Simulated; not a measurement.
Computed with DFT PBE, scalar-relativistic, plane waves, PAW. All cells share a 420 eV cutoff and Γ-centred k meshes spaced at most about 0.3 Å⁻¹ (about 0.25 or finer for metals, 2π included). No spin polarisation.

Temperature and zero-point effects are left out.

Two forms of CaSi3N2 were relaxed alike.

A.

```
CELL_PARAMETERS angstrom
2.99105 0.00000 0.00000
-1.49552 2.59032 0.00000
0.00000 0.00000 9.10507
ATOMIC_POSITIONS crystal
Ca 0.00000 0.00000 0.00000
Si 0.33333 0.66667 0.70377
Si 0.66667 0.33333 0.29623
Si 0.00000 0.00000 0.50000
N 0.33333 0.66667 0.19713
N 0.66667 0.33333 0.80287
```

B.

```
CELL_PARAMETERS angstrom
2.99416 -5.67769 0.00000
2.99416 5.67769 0.00000
0.00000 0.00000 2.80138
ATOMIC_POSITIONS crystal
Ca 0.00000 0.00000 0.00000
Si 0.50000 0.50000 0.00000
Si 0.75746 0.24254 0.50000
Si 0.24254 0.75746 0.50000
N 0.60372 0.39628 0.50000
N 0.39628 0.60372 0.50000
```

Question: Which form is favoured at zero pressure, and by what margin per atom?

Answer: A is lower, by 0.33 eV/atom. A has space group P-3m1 (No. 164), 11.8 Å³/atom and no gap on its mesh; B has space group Cmmm (No. 65), 15.9 Å³/atom and no gap. The shortest distance is 1.95 Å (Si–N) in A and 1.75 Å (Si–N) in B. A holds Si–Si nets (shortest 2.53 Å); in B the shortest Si–Si distance is 2.80 Å, near bonding range too. The denser one is the lower, and pressure would at first widen the difference. In A, around Ca lie 6 N at 2.49 Å; around Si on a site of symmetry 3m lie 3 N at 1.95 Å and 3 Si at 2.53 Å; N has 3 Si at 1.95 Å and 3 Ca at 2.49 Å; 1 more site not described. In B, around Ca lie 2 Ca at 2.80 Å, 6 Si at 2.99–3.09 Å and 8 N at 3.51 Å; Si on a site of symmetry mmm is surrounded by 4 N at 1.83 Å, 2 Si at 2.80 Å and 2 Ca at 2.99 Å; around N lie 3 Si at 1.75–1.83 Å, 1 N at 2.36 Å, 2 N at 2.80 Å, 4 Si at 3.30–3.38 Å and 4 Ca at 3.51 Å; 1 more site not described. Both come from invented guesses. Shaken at random and relaxed again, A came back.

A magnetic state wasn't ruled out in cells without spin, among them P-3m1, Cmmm. Cells without such a test can be saddle points.
